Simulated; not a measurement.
Ge started on a N site in wurtzite AlN, 96 atoms, charge +1

All numbers come from an electronic-structure code (PAW, plane waves, no spin–orbit coupling) at the single k point (¼, ¼, ¼) without its symmetry partners. The atoms were relaxed with PBEsol in a fixed cell; other functionals are single points on those atoms unless said otherwise. The valence top and gap of the host come from its small cell on a dense mesh, with the band extrema sought between the mesh points, lined up by the mean potential, PBEsol gap 4.09 eV, HSE06 gap 5.54 eV. The charge correction uses an assumed dielectric constant of 8.5.

Cell: a = 9.341 Å, b = 10.787 Å, c = 9.967 Å, α = 90.00°, β = 90.00°, γ = 90.00°.

Nearest atoms after relaxation, from the placed atom (for vacancies from the middle of the vacant sites): Al at 2.30 Å, Al at 2.32 Å, Al at 2.32 Å, Al at 2.34 Å, N at 2.75 Å, N at 3.09 Å, N at 3.11 Å, N at 3.12 Å.

Chemical potentials μ are those of reference phases of the elements at zero temperature by the same functional (the usual solids, diamond for C, grey Sn, and the molecules H2, N2, O2, F2, Cl2, Br2 and S8).

| functional | E(defect) − E(host) − Σ nμ + q·E_VBM (eV) | monopole (eV) | alignment (eV) | formation energy at E_F = VBM (eV) | moment (μB) | wall time, shared host |
| --- | --- | --- | --- | --- | --- | --- |
| PBEsol | 6.80 | 0.24 | -0.01 | 7.03 | 0 (no spin) | 8.6 s on NVIDIA GB200 (relaxation) |

Problem. Estimate the formation energy and moment that HSE06 gives on these atoms.

Solution. 6.79 eV at E_F = VBM (6.54 eV before the monopole term 0.24 eV and the alignment 0.01 eV), moment 0 (no spin).

HSE06 one-electron levels near the gap (the ten most localised at most), from the host's valence top, not corrected for the charge's images:

```
level (eV)  spin  filling  atoms sharing it  element of the atom with most weight
     -0.30  both     2.00              47.8                                spread
     -0.26  both     2.00              50.3                                spread
     -0.19  both     2.00              54.9                                spread
     -0.09  both     2.00              45.2                                spread
      1.67  both     2.00               5.9                                    Ge
      1.75  both     2.00               6.2                                    Ge
      2.96  both     0.00               5.5                                    Ge
```

The runs had no spin polarisation though PBEsol leaves holes or close levels at the Fermi level; a state of higher spin may be lower.

All elements are taken at their own reference at once; growth conditions shift these energies, within the limits that competing phases set.

One k point and a cell of this size can leave errors of several tenths of an eV in such numbers.
